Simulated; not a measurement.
All numbers below come from DFT PBE, scalar-relativistic, plane waves, PAW. All cells share a 420 eV cutoff and Γ-centred k meshes spaced at most about 0.3 Å⁻¹ (about 0.25 or finer for metals, 2π included). No spin polarisation.

These are static total energies at zero pressure.

Compare these two cells of Lu2Ag2I3, each relaxed at this level.

A.

```
Lu Ag I
1.0
     5.01476    0.00000    0.00000
     0.00000    5.01476    0.00000
     0.00000    0.00000   10.61812
Lu Ag I
2 2 3
Direct
  0.00000 0.00000 0.61149
  0.00000 0.00000 0.94178
  0.50000 0.00000 0.78480
  0.00000 0.50000 0.78480
  0.50000 0.50000 0.06262
  0.50000 0.00000 0.46445
  0.00000 0.50000 0.46445
```

B.

```
Lu Ag I
1.0
     6.85451   -1.92400    0.00000
     6.85451    1.92400    0.00000
    -3.76930    0.00000    8.33439
Lu Ag I
2 2 3
Cartesian
  8.0426 0.0000 2.4586
  1.8971 0.0000 5.8758
  -0.4486 0.0000 3.9655
  10.3883 0.0000 4.3689
  0.0000 0.0000 0.0000
  3.4527 0.0000 1.7681
  6.4871 0.0000 6.5662
```

**Question.** Which is lower in energy, and by how much?

**Answer.** B is lower, by 148 meV/atom. A has space group P4mm (No. 99), 38.1 Å³/atom and no gap on its mesh; B has space group C2/m (No. 12), 31.4 Å³/atom and no gap. Counting I atoms around Ag and Lu (those within 1.25 times the shortest such distance or 1.15 times the sum of covalent radii; a plus sign parts nearer from farther groups; the shortest distance is added where it is long for a bond), A has Lu 4, Ag 1+2 from 3.4 Å and B has Lu 2+2, Ag 2+1. In A, Lu on its first site is surrounded by 4 I at 2.95 Å, 4 Ag at 3.11 Å and 1 Lu at 3.51 Å; Ag has 4 Lu at 3.01–3.11 Å, 1 I at 3.40 Å, 4 Ag at 3.55 Å and 2 I at 3.87 Å; around I on a site of symmetry 4mm lie 4 Lu at 3.77 Å and 4 Ag at 3.87 Å; 2 more sites not described. In B, Lu has 3 Ag at 2.94–3.03 Å, 2 I at 3.05 Å and 2 I at 3.34 Å; Ag is surrounded by 1 Ag at 2.90 Å, 3 Lu at 2.94–3.03 Å, 2 I at 3.24 Å, 2 Ag at 3.85 Å and 3 I at 3.99–4.15 Å; around I on a site of symmetry 2/m lie 4 Lu at 3.34 Å, 4 I at 3.85–3.88 Å, 2 Ag at 3.99 Å and 4 I at 4.29 Å; 1 more site not described. Both come from invented guesses.

Weakly bound directions are ill-defined at this level, which has no dispersion term (P4mm), and this can change margins and order among such cells. These runs have no spin–orbit coupling, which can matter for I. In P4mm, C2/m an odd number of electrons in the primitive cell allows no gap without spin; a larger cell or a magnetic state could open one. A magnetic state wasn't ruled out in cells without spin, among them P4mm, C2/m. Cells relaxed within their symmetry can be saddle points.
